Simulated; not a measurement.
**MoP**

```
Mo P
1.0
     3.04768    0.00000    0.00000
    -1.52384    2.63937    0.00000
     0.00000    0.00000    8.12037
Mo P
2 2
Direct
  0.33333 0.66667 0.03752
  0.66667 0.33333 0.53752
  0.33333 0.66667 0.33848
  0.66667 0.33333 0.83848
```

Atoms are numbered in the order listed.

The cell was built from the wurtzite type and relaxed in the same program, and has space group P6_3mc; it needn't be a known or the stable phase.

Methods: DFT, PBE, all-electron LAPW, scalar-relativistic; DFT, PBE, PAW with the program's default frozen-core files, scalar-relativistic.

For LAPW: a Γ-centred 10×10×5 k mesh, Fermi–Dirac smearing of 0.05 eV, basis error target 1 meV/atom, no spin polarisation. PAW takes a cutoff of 420 eV at this cell. The runs share mesh, smearing and spin set-up. Values come from LAPW unless marked.

```yaml
Density_of_states_at_the_Fermi_level_0.2_eV_bin: 2.72 states/eV per cell
Volume_per_atom: 110.2 bohr³
Pressure_at_this_cell: 0.03 GPa
```

Problem. Give the computed value. Band gap.

Solution. none: bands cross the Fermi level, a metal.

Problem. Give the computed value. Löwdin charges (with 0.29 e of the cell spilling out of the atomic basis, so their sizes and signs hang on that basis).

Solution. Mo1 0.05, P3 0.10 e.

Problem. Give the computed value. Bader charges (from the PAW run).

Solution. Mo1 +0.53, P3 -0.53 e.

Of two timed runs behind this (inputs of 4 atoms), the shorter needed 28 s of wall time and the longer 41 s, on one thread (processor not recorded). The program was a development build.
